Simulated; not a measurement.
All numbers below come from an electronic-structure code, DFT PBE, scalar-relativistic, plane waves, PAW. All cells share a 420 eV cutoff and Γ-centred k meshes spaced at most about 0.3 Å⁻¹ (about 0.25 or finer for metals, 2π included). Spin is collinear in cells that carry moments; the others ran without spin or lost their moments.

Each guess is relaxed in cell and atoms at zero pressure, on a coarse mesh first where it starts far from rest and then on a converged one. The steps can't lower the symmetry of the start, but it can rise. Energies are static (0 K, no zero-point motion).

Two unrelaxed guesses for Li₄TaO:

A.

```
CELL_PARAMETERS angstrom
2.40758 -4.07622 0.00000
2.40758 4.07622 0.00000
0.00000 0.00000 3.79126
ATOMIC_POSITIONS crystal
Li 0.33700 0.66300 0.00000
Li 0.66300 0.33700 0.00000
Li 0.50000 0.00000 0.50000
Li 0.00000 0.50000 0.50000
Ta 0.50000 0.50000 0.50000
O 0.00000 0.00000 0.00000
```

B.

```
CELL_PARAMETERS angstrom
0.00000 3.43030 3.43030
3.43030 0.00000 3.43030
3.43030 3.43030 0.00000
ATOMIC_POSITIONS crystal
Li 0.87474 0.37509 0.37509
Li 0.37509 0.37509 0.37509
Li 0.37509 0.87474 0.37509
Li 0.37509 0.37509 0.87474
Ta 0.00000 0.00000 0.00000
O 0.75000 0.75000 0.75000
```

Question: Which guess leads to the lower structure, and by how much?

Answer: A ends lower, by 0.35 eV/atom. A: Cmmm at 12.4 Å³/atom → Cmmm at 12.3 Å³/atom; B: F-43m at 13.5 Å³/atom → F-43m at 14.8 Å³/atom. The shortest distance is 1.48 Å (Li–Li) in the end of A and 2.50 Å (Li–Li) in the end of B. End of A. Conventional cell: a = 2.953 Å, b = 11.256 Å, c = 4.450 Å. Around Li on a site of symmetry m2m lie 2 O at 2.06 Å, 2 Ta at 2.65 Å, 7 Li at 2.72–2.95 Å and 2 Li at 3.12 Å; around Ta lie 4 Li at 2.65 Å, 4 O at 2.67 Å, 4 Li at 2.91 Å and 2 Ta at 2.95 Å; O has 4 Li at 2.06 Å and 4 Ta at 2.67 Å; 1 more site not described. End of B. Conventional cell: a = 7.076 Å. Around Li lie 6 Li at 2.50–2.51 Å, 3 Ta at 2.93 Å and 3 O at 2.93 Å; Ta is surrounded by 12 Li at 2.93 Å and 4 O at 3.06 Å; O has 12 Li at 2.93 Å and 4 Ta at 3.06 Å.

Ends held by symmetry can be saddle points. Neither end is the lowest form computed: that has space group P4/mmm (No. 123) and lies 0.76 eV/atom below the better end. Even the lowest of the cells shown lies +0.37 eV/atom against the elements. Spin–orbit coupling, which can matter for Ta, is left out. A magnetic state wasn't ruled out in cells without spin, among them Cmmm. Another magnetic order may lie lower. Some structure types and database cells were kept out of the candidates from the start, so a known form may be missing.
